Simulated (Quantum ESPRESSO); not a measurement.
# NaF (Villiaumite): modes at Γ and the response to a field, part 2 of 4

Which modes does NaF (Villiaumite) have at the zone centre?

Quantum ESPRESSO 7.5; DFT LDA, scalar-relativistic, plane waves, PseudoDojo norm-conserving pseudopotentials.

So far. Step 2 (A probe with smearing): A gap of 6.0 eV opens on this mesh, so the crystal is taken as an insulator; the start stands at -4.5 GPa. Step 4 (Ground state): The cell stands at -0.0070 GPa, close enough for phonons.

## Step 5: Linear response at Γ

At q = 0 one unit cell holds all displacements; symmetry groups them into irreducible representations that are solved one by one. The response to a field gives ε∞ and the Born charges, which polar modes need.

The input, ph.in:

```
phonons
&INPUTPH
  prefix = 'x'
  outdir = './tmp'
  fildyn = 'g.dyn'
  tr2_ph = 1.0d-18
  epsil  = .true.
/
0.000000000000 0.000000000000 0.000000000000
```

Launch:

```console
> OMP_NUM_THREADS=1 mpirun -n 4 ph.x -nk 4 -in ph.in > ph.out
```

The program printed:

```text
[banners, grids, parts of the stress and lines that vanish by symmetry left out]
[banner, memory and clock lines left out]
Program PHONON v.7.5

     ./tmp/x.save/

     IMPORTANT: XC functional enforced from input :
     Exchange-correlation= PW
                           (   1   4   0   0   0   0   0)
     Any further DFT definition will be discarded
     Please, verify this is what you really want

     G-vector sticks info

     Reading collected, re-writing distributed wavefunctions in ./tmp/

     Number and degeneracy of irreps per q-point
       N         xq(1)         xq(2)         xq(3)   N irreps
       1   0.000000000   0.000000000   0.000000000       2
        3   3

     Calculation of q =    0.0000000   0.0000000   0.0000000

     phonons

     bravais-lattice index     =            2
     lattice parameter (alat)  =       8.5078  a.u.
     unit-cell volume          =     153.9526 (a.u.)^3
     number of atoms/cell      =            2
     number of atomic types    =            2
     kinetic-energy cut-off    =      97.0000  Ry
     charge density cut-off    =     388.0000  Ry
     convergence threshold     =      1.0E-18
     beta                      =       0.7000
     number of iterations used =            4
     Exchange-correlation= PW
                           (   1   4   0   0   0   0   0)

     celldm(1)=    8.50777  celldm(2)=    0.00000  celldm(3)=    0.00000
     celldm(4)=    0.00000  celldm(5)=    0.00000  celldm(6)=    0.00000

     crystal axes: (cart. coord. in units of alat)
               a(1) = ( -0.5000  0.0000  0.5000 )
               a(2) = (  0.0000  0.5000  0.5000 )
               a(3) = ( -0.5000  0.5000  0.0000 )

     reciprocal axes: (cart. coord. in units 2 pi/alat)
               b(1) = ( -1.0000 -1.0000  1.0000 )
               b(2) = (  1.0000  1.0000  1.0000 )
               b(3) = ( -1.0000  1.0000 -1.0000 )

     Atoms inside the unit cell:

     Cartesian axes

     site n.  atom      mass           positions (alat units)
        1  Na     22.9898   tau(    1) = (    0.00000    0.00000    0.00000  )
        2  F      18.9984   tau(    2) = (   -0.50000    0.50000    0.50000  )

     Computing dynamical matrix for
                    q = (   0.0000000   0.0000000   0.0000000 )

     49 Sym.Ops. (with q -> -q+G )

     G cutoff =  711.3827  (  19795 G-vectors)     FFT grid: ( 40, 40, 40)
     number of k points=    29
                       cart. coord. in units 2pi/alat
        k(    1) = (   0.0000000   0.0000000   0.0000000), wk =   0.0039062
        k(    2) = (  -0.1250000   0.1250000  -0.1250000), wk =   0.0312500
        k(    3) = (  -0.2500000   0.2500000  -0.2500000), wk =   0.0312500
        [... further k-points left out ...]

     PseudoPot. # 1 for Na read from file:
     ./pseudo/Na.upf
     Pseudo is Norm-conserving, Zval =  9.0
     Using radial grid of 1968 points,  4 beta functions with:
                l(1) =   0
                l(2) =   0
                l(3) =   1
                l(4) =   1

     PseudoPot. # 2 for F  read from file:
     ./pseudo/F.upf
     Pseudo is Norm-conserving + core correction, Zval =  7.0
     Using radial grid of  824 points,  5 beta functions with:
                l(1) =   0
                l(2) =   0
                l(3) =   1
                l(4) =   1
                l(5) =   2

     Mode symmetry, O_h (m-3m)  point group:

     Electric field:
     Dielectric constant
     Born effective charges as d Force / d E

     Atomic displacements:
     There are    2 irreducible representations

     Representation     1      3 modes -  To be done

     Representation     2      3 modes -  To be done

     Alpha used in Ewald sum =   2.8000

     Electric Fields Calculation

      iter #   1   av.it.:   5.4
      thresh= 1.000E-02 alpha_mix =  0.700 |ddv_scf|^2 =  3.481E-09

      iter #   2   av.it.:  11.0
      thresh= 5.900E-06 alpha_mix =  0.700 |ddv_scf|^2 =  5.873E-11

      iter #   3   av.it.:  11.0
      thresh= 7.664E-07 alpha_mix =  0.700 |ddv_scf|^2 =  3.257E-12

      iter #   4   av.it.:  11.0
      thresh= 1.805E-07 alpha_mix =  0.700 |ddv_scf|^2 =  5.103E-14

      iter #   5   av.it.:  10.9
      thresh= 2.259E-08 alpha_mix =  0.700 |ddv_scf|^2 =  7.203E-17

      iter #   6   av.it.:  11.4
      thresh= 8.487E-10 alpha_mix =  0.700 |ddv_scf|^2 =  1.659E-18

      iter #   7   av.it.:  11.2
      thresh= 1.288E-10 alpha_mix =  0.700 |ddv_scf|^2 =  1.150E-20

     End of electric fields calculation

          Dielectric constant in cartesian axis

          (       1.930666886       0.000000000       0.000000000 )
          (       0.000000000       1.930666886      -0.000000000 )
          (       0.000000000      -0.000000000       1.930666886 )

          Effective charges (d Force / dE) in cartesian axis without acoustic sum rule applied (asr)

           atom    1  Na    Mean Z*:        0.99905
      Ex  (        0.99905        0.00000        0.00000 )
      Ey  (       -0.00000        0.99905       -0.00000 )
      Ez  (        0.00000       -0.00000        0.99905 )
           atom    2  F     Mean Z*:       -0.99842
      Ex  (       -0.99842        0.00000        0.00000 )
      Ey  (        0.00000       -0.99842       -0.00000 )
      Ez  (        0.00000       -0.00000       -0.99842 )

          Effective charges Sum: Mean:        0.00063
              0.00063        0.00000        0.00000
              0.00000        0.00063       -0.00000
              0.00000       -0.00000        0.00063

          Effective charges (d Force / dE) in cartesian axis with asr applied:
           atom    1  Na    Mean Z*:        0.99874
      E*x (        0.99874       -0.00000        0.00000 )
      E*y (       -0.00000        0.99874        0.00000 )
      E*z (       -0.00000       -0.00000        0.99874 )
           atom    2  F     Mean Z*:       -0.99874
      E*x (       -0.99874        0.00000       -0.00000 )
      E*y (        0.00000       -0.99874        0.00000 )
      E*z (        0.00000        0.00000       -0.99874 )

     Representation #   1 modes #   1   2   3

     Self-consistent Calculation

      iter #   1   av.it.:   6.7
      thresh= 1.000E-02 alpha_mix =  0.700 |ddv_scf|^2 =  1.183E-06

      iter #   2   av.it.:  10.9
      thresh= 1.088E-04 alpha_mix =  0.700 |ddv_scf|^2 =  1.443E-09

      iter #   3   av.it.:  11.6
      thresh= 3.798E-06 alpha_mix =  0.700 |ddv_scf|^2 =  5.614E-11

      iter #   4   av.it.:  11.6
      thresh= 7.493E-07 alpha_mix =  0.700 |ddv_scf|^2 =  6.957E-13

      iter #   5   av.it.:  11.4
      thresh= 8.341E-08 alpha_mix =  0.700 |ddv_scf|^2 =  6.526E-16

      iter #   6   av.it.:  11.6
      thresh= 2.555E-09 alpha_mix =  0.700 |ddv_scf|^2 =  3.411E-17

      iter #   7   av.it.:  11.4
      thresh= 5.841E-10 alpha_mix =  0.700 |ddv_scf|^2 =  1.535E-19

     End of self-consistent calculation

     Convergence has been achieved

     Representation #   2 modes #   4   5   6

     Self-consistent Calculation

      iter #   1   av.it.:   7.0
      thresh= 1.000E-02 alpha_mix =  0.700 |ddv_scf|^2 =  2.125E-06

      iter #   2   av.it.:  11.0
      thresh= 1.458E-04 alpha_mix =  0.700 |ddv_scf|^2 =  8.253E-09

      iter #   3   av.it.:  11.3
      thresh= 9.085E-06 alpha_mix =  0.700 |ddv_scf|^2 =  3.308E-11

      iter #   4   av.it.:  11.5
      thresh= 5.751E-07 alpha_mix =  0.700 |ddv_scf|^2 =  1.285E-12

      iter #   5   av.it.:  11.5
      thresh= 1.134E-07 alpha_mix =  0.700 |ddv_scf|^2 =  6.417E-15

      iter #   6   av.it.:  11.6
      thresh= 8.011E-09 alpha_mix =  0.700 |ddv_scf|^2 =  8.903E-18

      iter #   7   av.it.:  11.5
      thresh= 2.984E-10 alpha_mix =  0.700 |ddv_scf|^2 =  4.812E-19

     End of self-consistent calculation

     Convergence has been achieved

     Number of q in the star =    1
     List of q in the star:
          1   0.000000000   0.000000000   0.000000000

          Dielectric constant in cartesian axis

          (       1.930666886       0.000000000       0.000000000 )
          (       0.000000000       1.930666886      -0.000000000 )
          (       0.000000000      -0.000000000       1.930666886 )

          Effective charges (d Force / dE) in cartesian axis without acoustic sum rule applied (asr)

           atom    1  Na    Mean Z*:        0.99905
      Ex  (        0.99905        0.00000        0.00000 )
      Ey  (       -0.00000        0.99905       -0.00000 )
      Ez  (        0.00000       -0.00000        0.99905 )
           atom    2  F     Mean Z*:       -0.99842
      Ex  (       -0.99842        0.00000        0.00000 )
      Ey  (        0.00000       -0.99842       -0.00000 )
      Ez  (        0.00000       -0.00000       -0.99842 )

          Effective charges Sum: Mean:        0.00063
              0.00063        0.00000        0.00000
              0.00000        0.00063       -0.00000
              0.00000       -0.00000        0.00063

          Effective charges (d Force / dE) in cartesian axis with asr applied:
           atom    1  Na    Mean Z*:        0.99874
      E*x (        0.99874       -0.00000        0.00000 )
      E*y (       -0.00000        0.99874        0.00000 )
      E*z (       -0.00000       -0.00000        0.99874 )
           atom    2  F     Mean Z*:       -0.99874
      E*x (       -0.99874        0.00000       -0.00000 )
      E*y (        0.00000       -0.99874        0.00000 )
      E*z (        0.00000        0.00000       -0.99874 )

     Diagonalizing the dynamical matrix

     q = (    0.000000000   0.000000000   0.000000000 )

 **************************************************************************
     freq (    1) =       0.104483 [THz] =       3.485173 [cm-1]
     freq (    2) =       0.104483 [THz] =       3.485173 [cm-1]
     freq (    3) =       0.104483 [THz] =       3.485173 [cm-1]
     freq (    4) =       8.276567 [THz] =     276.076555 [cm-1]
     freq (    5) =       8.276567 [THz] =     276.076555 [cm-1]
     freq (    6) =       8.276567 [THz] =     276.076555 [cm-1]
 **************************************************************************

     Mode symmetry, O_h (m-3m)  point group:

     freq (   1-   3) =          3.5  [cm-1]   --> T_1u G_15  G_4- I
     freq (   4-   6) =        276.1  [cm-1]   --> T_1u G_15  G_4- I
```

The job ended after 70 s (4 MPI ranks of Arm Neoverse V1, shared host; 4.6 min of CPU time).

Read from the output:

| Quantity | Value |
| --- | --- |
| miss of the charge sum rule | 6.30e-4 e |
| largest acoustic frequency at the zone centre before the sum rule | 3.49 cm⁻¹ |
| highest optical zone-centre mode (no LO-TO term) | 276.1 cm⁻¹ |
| lowest optical zone-centre mode | 276.1 cm⁻¹ |
| mean high-frequency dielectric constant | 1.931 |
| largest Born charge in size (third of the trace) | 0.999 e |

Born charge (rows field, columns displacement), before the sum rule (e), principal values of the symmetric part by kind of site:

| atom | atoms with these values | low | middle | high | mean |
| --- | --- | --- | --- | --- | --- |
| Na1 | 1 | 0.9990 | 0.9990 | 0.9990 | 0.9990 |
| F2 | 1 | -0.9984 | -0.9984 | -0.9984 | -0.9984 |

In full for F2:

```
-0.9984  0.0000  0.0000
 0.0000 -0.9984  0.0000
 0.0000  0.0000 -0.9984
```

High-frequency dielectric tensor:

```
1.93 0.00 0.00
0.00 1.93 0.00
0.00 0.00 1.93
```

The acoustic modes at Γ come out as far as 3.5 cm⁻¹ from zero, where they should vanish, a small numerical error; the Born charges miss their sum rule by 6.3e-4 e, which is good.

## Step 6: Modes with the sum rule

A rigid shift of the crystal must cost nothing, but grids and finite bases break this; the acoustic sum rule is imposed before the matrix is diagonalised again. With Born charges the intensities follow, and the static dielectric tensor.

The input, dynmat.in:

```
&INPUT
  fildyn = 'g.dyn'
  asr    = 'simple'
  fileig = 'dynmat.eig'
  lperm  = .true.
/
```

Launch:

```console
> dynmat.x -in dynmat.in > dynmat.out
```

The program printed:

```text
[banner, memory and clock lines left out]
Program DYNMAT v.7.5

     Reading Dynamical Matrix from file g.dyn
     ...Force constants read
     ...epsilon and Z* read
     A direction for q was not specified:TO-LO splitting will be absent

     Polarizability (A^3 units)
     multiply by 0.763229 for Clausius-Mossotti correction
         1.689564    0.000000    0.000000
         0.000000    1.689564   -0.000000
         0.000000   -0.000000    1.689564

     IR activities are in (D/A)^2/amu units

# mode   [cm-1]    [THz]      IR
    1     -0.00   -0.0000    0.0000
    2     -0.00   -0.0000    0.0000
    3     -0.00   -0.0000    0.0000
    4    276.06    8.2761    2.2123
    5    276.06    8.2761    2.2123
    6    276.06    8.2761    2.2123

Electronic dielectric permittivity tensor (relative, adimensional)
         1.930667    0.000000    0.000000
         0.000000    1.930667   -0.000000
         0.000000   -0.000000    1.930667

 ... with zone-center polar mode contributions
         4.644616    0.000000    0.000000
         0.000000    4.644616    0.000000
         0.000000    0.000000    4.644616
```

The job ended after 0.46 s (1 thread).

Read from the output:

```
mean static dielectric constant : 4.645
```

Unit eigenvectors of the mass-weighted matrix after the sum rule; no LO-TO term. Modes at Γ, with each element's share of the kinetic energy:

| mode | frequency (cm⁻¹) | symmetry | Na % | F % |
| --- | --- | --- | --- | --- |
| 1 | 0.0 | acoustic | 55 | 45 |
| 2 | 0.0 | acoustic | 55 | 45 |
| 3 | 0.0 | acoustic | 55 | 45 |
| 4 | 276.1 | T1u | 45 | 55 |
| 5 | 276.1 | T1u | 45 | 55 |
| 6 | 276.1 | T1u | 45 | 55 |

Displacements in mode 5 (276.1 cm⁻¹), the largest set to 1:
```
Na1  0.00  0.00 -0.83
F2   0.00  0.00  1.00
```

Degenerate modes summed, no LO-TO term. Lines of the infrared spectrum (strongest = 100):

| position (cm⁻¹) | lines merged | label | IR intensity, relative |
| --- | --- | --- | --- |
| 276 | 3 | T1u | 100 |

Static dielectric tensor (ions relaxed, fixed cell):

```
4.64 0.00 0.00
0.00 4.64 0.00
0.00 0.00 4.64
```

The rule moves no optical mode by more than 0.1 cm⁻¹.

## Step 7: Modes along a direction of q (1 0 0)

A longitudinal polar mode sets up a macroscopic field that stiffens it; the term hangs on the direction from which q goes to zero.

The input, dynmat.in:

```
&INPUT
  fildyn = 'g.dyn'
  asr    = 'simple'
  fileig = 'dynmat.eig'
  q(1)   = 1.0
  q(2)   = 0.0
  q(3)   = 0.0
/
```

Launch:

```console
> dynmat.x -in dynmat.in > dynmat.out
```

The program printed:

```text
[banner, memory and clock lines left out]
Program DYNMAT v.7.5

     Reading Dynamical Matrix from file g.dyn
     ...Force constants read
     ...epsilon and Z* read

     Polarizability (A^3 units)
     multiply by 0.763229 for Clausius-Mossotti correction
         1.689564    0.000000    0.000000
         0.000000    1.689564   -0.000000
         0.000000   -0.000000    1.689564

     IR activities are in (D/A)^2/amu units

# mode   [cm-1]    [THz]      IR
    1     -0.00   -0.0000    0.0000
    2     -0.00   -0.0000    0.0000
    3      0.00    0.0000    0.0000
    4    276.06    8.2761    2.2123
    5    276.06    8.2761    2.2123
    6    428.18   12.8365    2.2123
```

It took 0.46 s on 1 thread.

This step gave:

```
highest mode moved by the LO-TO term : 428.2 cm⁻¹
```

Zone-centre frequencies as printed; negative means imaginary. Modes:

| mode | frequency (cm⁻¹) |
| --- | --- |
| 1 | 0 |
| 2 | 0 |
| 3 | 0 |
| 4 | 276.1 |
| 5 | 276.1 |
| 6 | 428.2 |

The field moves one mode, from 276 to 428 cm⁻¹; the others stay.

## Step 8: Self-consistent run for the response, volume × 0.94

Bonds stiffen under compression, so frequencies follow the volume; the atoms are not relaxed anew.

The input, scf.in:

```
&CONTROL
  calculation = 'scf'
  prefix      = 'x'
  outdir      = './tmp'
  pseudo_dir  = './pseudo'
  tprnfor     = .true.
  tstress     = .true.
/
&SYSTEM
  ibrav       = 2
  celldm(1)   = 8.33409163
  nat         = 2
  ntyp        = 2
  ecutwfc     = 97.0
  occupations = 'fixed'
  nbnd        = 10
/
&ELECTRONS
  conv_thr         = 1.0d-12
  mixing_beta      = 0.7
  electron_maxstep = 100
/
ATOMIC_SPECIES
 Na     22.9898  Na.upf
 F      18.9984  F.upf
ATOMIC_POSITIONS crystal
 Na     0.000000000   0.000000000   0.000000000
 F      0.500000000   0.500000000   0.500000000
K_POINTS automatic
 8 8 8 0 0 0
```

Launch:

```console
> OMP_NUM_THREADS=1 mpirun -n 4 pw.x -nk 4 -in scf.in > scf.out
```

The program printed:

```text
[banners, grids, parts of the stress and lines that vanish by symmetry left out]
[banner, memory and clock lines left out]
Program PWSCF v.7.5

[...]
kinetic-energy cutoff     =      97.0000  Ry
     charge density cutoff     =     388.0000  Ry
     scf convergence threshold =      1.0E-12
[...]
Exchange-correlation= SLA  PW   NOGX NOGC
                           (   1   4   0   0   0   0   0)
[...]
48 Sym. Ops., with inversion, found
[...]
number of k points=    29
[...]
End of self-consistent calculation
[...]
highest occupied, lowest unoccupied level (ev):     1.6926    8.5565
!    total energy              =    -140.61582960 Ry
[...]
convergence has been achieved in  10 iterations
[...]
atom    1 type  1   force =     0.00000000    0.00000000    0.00000000
     atom    2 type  2   force =    -0.00000000    0.00000000   -0.00000000
     Total force =     0.000000     Total SCF correction =     0.000000
[...]
total   stress  (Ry/bohr**3)                   (kbar)     P=       43.81
[...]
XML data file, charge density, pseudopotentials, collected wavefunctions
```

The job ended after 4.1 s (4 MPI ranks; 16 s of CPU time).

This step gave:

- volume per atom: 10.72 Å³
- pressure: 4.381 GPa
- gap on the k-mesh: 6.864 eV

(Part 2 of 4 ends here.)

[Host names and launcher messages were left out of these logs when they were recorded.]

[Logs are printed without paths, hosts, clocks, repeated set-up lines and the standing remarks that a program may print on its own settings, such as how far it seeks lower states.]

[Hosts, paths, dates, database ids (printed as entryN), source tags and the programs' standing remarks are cut or masked in the printed files.]
